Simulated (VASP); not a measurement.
## CrO2: single point with r2SCAN

CrO2, a slab with vacuum:

```xyz
3
Lattice="2.5992 0.0000 0.0000 -1.2996 2.2510 0.0000 0.0000 0.0000 28.8148" Properties=species:S:1:pos:R:3 pbc="T T T"
Cr    0.0000    1.5007    9.0000
O     1.2996    0.7503   10.1450
O     1.2996    0.7503    7.8550
```

The cell was built by a generator and needn't be a form met in nature.

```json
{"Program": "VASP 6.6.1", "Task": "single point", "Functional": "r2SCAN", "Potentials or basis": "VASP PAW PBE potentials, release 64 (Cr_pv, O)", "Cutoff": "520 eV", "k mesh": "9 × 9 × 1", "Occupations": "gaussian, width 0.01 eV", "Spin": "no spin polarisation", "Dipole correction": "yes", "Further INCAR settings": "ALGO = Normal; EDIFF = 1e-06; NBANDS = 19"}
```

```
Largest force          : 0.170 eV/Å
Band gap on the k mesh : 0.43 eV, indirect (least direct gap 1.65 eV)
```

Forces in eV/Å, atoms in the order of the input:
```
Cr   0.000  0.000  0.000
O    0.000  0.000  0.170
O    0.000  0.000 -0.170
```

Levels at points of the mesh, in eV from the valence-band top:
```
           k point  band 8  band 9  band 10  band 11  band 12  band 13  band 14  band 15  band 16  band 17
(0.00, 0.00, 0.00)   -4.88   -3.44    -3.44    -2.76     0.00     1.88     1.88     1.97     1.97     2.07
```

It took 2 min on 1 thread of Intel(R) Xeon(R) 6975P-C (Granite Rapids), with other jobs on the host, peak memory 0.32 GiB.

Caveat: the PAW data sets were made with another functional, which shifts forces and pressure a little. r2SCAN opens gaps a little over a GGA but as a rule still falls short of measured ones.
